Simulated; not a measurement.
Two free-standing sheets computed with a PAW code: P (buckled honeycomb monolayer, relaxed with r2SCAN, a = 3.273 Å); ZnO (honeycomb monolayer, relaxed with r2SCAN, a = 3.241 Å). These are one-electron levels of isolated sheets against the vacuum level; interface dipoles and quasiparticle corrections are left out. The cells were built from prototypes, so some may not be known phases; spin polarisation is off.

```csv
level,P valence top (eV),P conduction bottom (eV),ZnO valence top (eV),ZnO conduction bottom (eV)
PBE,-6.16,-4.30,-5.06,-3.40
r2SCAN,-6.39,-4.25,-5.20,-3.15
HSE06,-6.71,-4.04,-6.00,-2.69
PBE0,-7.08,-3.70,-6.40,-2.36
```

(1) Work out the band offsets of the pair with HSE06.

(2) Which type of alignment is that, and where do carriers collect?

(3) What is the lattice mismatch?

(4) Do the edges of P straddle the water redox levels at pH 0, −4.44 and −5.67 eV?

Results:

(1) Valence offset: -6.00 − (-6.71) = 0.71 eV, with ZnO on top. Conduction offset: |-4.04 − (-2.69)| = 1.35 eV, with P lower.

(2) Type II: holes collect in ZnO and electrons in P, across an interlayer gap of -4.04 − (-6.00) = 1.96 eV. All levels in the table give this type.

(3) (3.241 − 3.273)/3.273 = -1.0 %, small enough for a commensurate stack with little strain.

(4) The conduction bottom, -4.04 eV, lies 0.40 eV above H⁺/H₂, and the valence top, -6.71 eV, 1.04 eV below O₂/H₂O: yes, before overpotentials and solvation.

Where an edge lies off the special points, it is a point of the mesh or the k point where a search put PBE's edge or least direct gap, reused for the other functionals, whose own edges may lie a little apart; PBE's own value is read along its path and can be a few hundredths of an eV high.

The meshes of the hybrids are coarse, so their gaps aren't converged to the digits shown.

For some runs the program warns that the potential is rough where the density is thin, which bears on empty states near the vacuum.

Timing: 12 timed runs behind this (inputs of 2 atoms) took 1.8 to 24 s of wall time each (median 6.4 s), on 2 threads of AMD EPYC 7R13 (Zen 3), plus one NVIDIA H100 GPU for 8 of the runs. Of these: PBE band structure (2 runs), 1.8 to 3.8 s each on 2 threads; PBE relaxation (2 runs), 4 to 6.8 s each on one NVIDIA H100 GPU, with 2 threads; r2SCAN relaxation (2 runs), 4.2 to 9.3 s each on one NVIDIA H100 GPU, with 2 threads; PBE0 single point (2 runs), 10 to 24 s each on one NVIDIA H100 GPU, with 2 threads. This isn't a like-for-like benchmark. The hosts were shared, and the program was a development build.
